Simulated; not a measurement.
Method: DFT PBE, scalar-relativistic, plane waves, PAW. All cells share a 420 eV cutoff and Γ-centred k meshes spaced about 0.3 Å⁻¹ or finer (0.25 for metals, 2π included). No spin polarisation.

These are static total energies at zero pressure.

Two relaxed structures of Zn₃O:

A. Space group R-3 (No. 148), trigonal, a = 5.124 Å, c = 13.967 Å. Zn is surrounded by 2 O at 2.16–2.22 Å and 5 Zn at 2.68–2.75 Å; around O lie 6 Zn at 2.16–2.22 Å.

B. Space group Cmcm (No. 63), orthorhombic, a = 7.422 Å, b = 5.668 Å, c = 5.541 Å. Zn on a site of symmetry m2m has 1 O at 2.09 Å and 4 Zn at 2.62 Å; Zn on a site of symmetry 2 has 2 O at 2.09 Å and 4 Zn at 2.62–2.77 Å; around O lie 5 Zn at 2.09 Å.

Question: Which is lower in energy, and by how much?

Answer: B is lower, by 24 meV/atom. A has space group R-3 (No. 148), 13.2 Å³/atom and no gap on its mesh; B has space group Cmcm (No. 63), 14.6 Å³/atom and no gap. Counting Zn atoms around O (those within 1.25 times the shortest such distance or 1.15 times the sum of covalent radii), A has O 6 and B has O 5. The lower one is the more open, so pressure narrows the difference. Both come from trial cells of a structure search, whose lowest cell (P3m1, 14.3 Å³/atom) lies 81 meV/atom below the lower of the two.

The k mesh leaves some 4 meV/atom of noise in the energy of each metallic cell. Trial moments fell under 0.15 μB along the way in R-3 and Cmcm; another start might hold them. Cells relaxed within their symmetry can be saddle points. Some candidate types were left out of the draw beforehand, so a known form may be missing.

Wall times, where recorded: PBE single point (4 runs, 8 to 16 atoms), 55 s to 4.1 min each; PBE cell relaxation (3 runs, 4 to 8 atoms), 2.8 to 6.1 min each. They ran on one thread of Intel Xeon at 2.5 GHz (Skylake/Cascade Lake). Launch command: `dft run input.yaml --threads 1 --pin off --max-ram 2560MiB --backend cpu --events-out ev --progress --plain --runs-dir out`. This isn't a like-for-like benchmark. The hosts were shared, and the program was a development build.
